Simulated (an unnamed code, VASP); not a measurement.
One calculation of TaS2, two programs

```
Ta S
1.0
     3.36292    0.00000    0.00000
    -1.68146    2.91238    0.00000
     0.00000    0.00000   32.00000
Ta S
1 2
Cartesian
  0.0000 0.0000 16.0000
  0.0000 1.9416 17.5270
  1.6815 0.9708 14.4730
```

The cell was built by a generator and needn't be a form met in nature.

Alike in both runs: functional PBE; dispersion D3(BJ); k mesh 6 × 6 × 1; occupations gaussian, width 0.1 eV; no spin polarisation.

The unnamed code relaxed the structure, and its values are those at the end. VASP's run is a single point on that final structure, the one shown.

```csv
,VASP,unnamed code
version,VASP 6.6.1,unnamed code
potentials or method,"VASP PAW PBE potentials, release 64 (Ta_pv, S)","scalar-relativistic, plane waves, PAW"
plane-wave cutoff (eV),520,420
valence electrons in the cell,23,25
```

VASP gave:

```
gap on the k mesh at the Fermi level (eV)  : none
rms of the force components (eV/Å)         : 0.006
work function, face that differs most (eV) : 4.89
```

Question: What did the unnamed code give for the same quantities?

Answer: gap on the k mesh at the Fermi level (eV): none; rms of the force components (eV/Å): 0.002; work function, face that differs most (eV): 4.92.

A gap of «none» marks a metal or a gap that the smearing closes. The two sets of potentials don't hold the same shells in valence.

Spin-orbit coupling is left out, which matters for the levels of Ta.
